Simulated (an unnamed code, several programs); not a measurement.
ZnSnN2 as one 4-atom ordering (R3m) on the zincblende lattice, relaxed with r2SCAN in the unnamed code (plane waves, PAW): it is trigonal, R3m (No. 160); conventional cell a = 3.388 Å, c = 16.408 Å, 13.59 Å³ an atom. Zn has 4 N at 2.03–2.11 Å; Sn has 4 N at 2.01–2.11 Å; N has 1 Sn at 2.01 Å and 3 Zn at 2.03 Å; N has 1 Zn at 2.11 Å and 3 Sn at 2.11 Å. The cell was then scaled with its shape and fractional coordinates held, which makes it stiffer than a relaxed compression. The calculation is spin-unpolarised, and the structure need not be a phase that has been made.

```
V (Å³/atom)  E (meV/atom)
     12.775         26.24
     13.182          6.18
     13.590          0.00
     14.406         21.06
```

Q: Pass a cubic E = c₀ + c₁u + c₂u² + c₃u³, with u = V − 13.488 Å³, through these points.

A: c₀ = 0.35, c₁ = -7.192, c₂ = 37.151, c₃ = -5.1682 (meV and Å³).

Q: Where is the minimum, and what bulk modulus follows?

A: dE/du = 0 at u = +0.099, so V₀ = 13.59 Å³. B = V₀ d²E/dV² = 13.59 × (2c₂ + 6c₃u) = 13.59 × 71.237 = 968 meV/Å³, and 1 meV/Å³ is 0.16022 GPa: 155 GPa. A third-order Birch-Murnaghan fit to all five points gives 13.59 Å³ and 153 GPa.

Q: Predict the energy and the pressure at the withheld volume, 13.998 Å³.

A: With u = +0.510: E ≈ 5.66 meV and P = −dE/dV ≈ -4.27 GPa. The run gives 5.56 meV and, from its stress, -4.25 GPa.

Run times: 5 of the runs behind this (r2SCAN single point; inputs of 4 atoms) took 12 to 14 s of wall time each (median 13 s), on 2 threads of Arm Neoverse V1. Launch command: `dft run input.yaml --threads 2 --pin off --max-ram 2764MiB --backend cpu --events-out ev --progress --plain --runs-dir out`. The hosts were shared, so the times are rough. The unnamed code was a development build.
